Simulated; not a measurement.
Ga2AsP (ordering on zincblende): G0W0 against its settings

An ordered 4-atom cell of Ga2AsP on the zincblende lattice (P-4m2), relaxed with r2SCAN; one-shot G0W0 without spin-orbit coupling. Note: simulated data, non-magnetic, for a generated structure that need not be the stable one.

```
P Ga As
1.0
     3.93133    0.00000    0.00000
     0.00000    3.93133    0.00000
     0.00000    0.00000    5.55318
P Ga As
1 2 1
Direct
  0.00000 0.00000 0.00000
  0.00000 0.50000 0.75853
  0.50000 0.00000 0.24147
  0.50000 0.50000 0.50000
```

Gaps are read over the mesh points alone. G0W0 values are finite-basis, finite-mesh values.
```csv
start,potentials,frequency model,mesh,empty bands,screening cutoff (eV),Kohn-Sham gap (eV),G0W0 gap (eV)
PBE,PAW,contour deformation,4×4×4,194,100,1.08,1.67
PBE,PAW,contour deformation,4×4×4,470,180,1.08,1.75
PBE,PAW,contour deformation,4×4×4,913,260,1.08,1.75
HSE06,PAW,contour deformation,4×4×4,470,180,1.91,2.06
r2SCAN,PAW,contour deformation,4×4×4,470,180,1.55,1.91
PBE0,PAW,contour deformation,4×4×4,470,180,2.56,2.22
PBE,PAW,Godby-Needs pole,4×4×4,470,180,1.08,1.73
PBE,PAW,contour deformation,6×6×4,139,80,1.08,1.66
PBE,norm-conserving,contour deformation,4×4×4,470,180,1.07,1.76
```

Over the mesh points the PBE gap of 1.08 eV becomes a quasiparticle gap of 1.75 eV (direct at Γ), a change of +0.67 eV. Renormalisation factors Z lie between 0.74 and 0.78.

Raising bands and cutoff together moves the gap by +0.08 eV (100 to 180 eV), then 0.00 eV (180 to 260 eV); the last step is small, which bounds nothing strictly. Starting from HSE06 (1.91 eV against PBE's 1.08 eV) gives 2.06 eV, +0.31 eV from G0W0@PBE at the same screening cutoff. Starting from r2SCAN (1.55 eV against PBE's 1.08 eV) gives 1.91 eV, +0.16 eV from G0W0@PBE at the same screening cutoff. Starting from PBE0 (2.56 eV against PBE's 1.08 eV) gives 2.22 eV, +0.47 eV from G0W0@PBE at the same screening cutoff. The Godby-Needs plasmon pole differs from contour deformation by -0.02 eV. Norm-conserving potentials (wave cutoff 1143 eV against 420 eV) shift the quasiparticle gap by +0.01 eV and the PBE gap by -0.01 eV. On these meshes the dielectric constant comes out too large, which adds an error that these runs don't bound. r2SCAN runs take a wave cutoff of 500 eV.

The program warns that the k mesh is coarse for exact exchange in some of these runs, so their gaps aren't converged.

With a shallow d shell on the cation, G0W0 converges slowly in bands and cutoff, so these values are in doubt.

Cost: 9 timed runs behind this (inputs of 4 atoms) took 18 to 78 s of wall time each (median 61 s), on one NVIDIA H100 GPU, with 2 threads of AMD EPYC 7R13 (Zen 3). The hosts were shared with other jobs. The program was a development build.
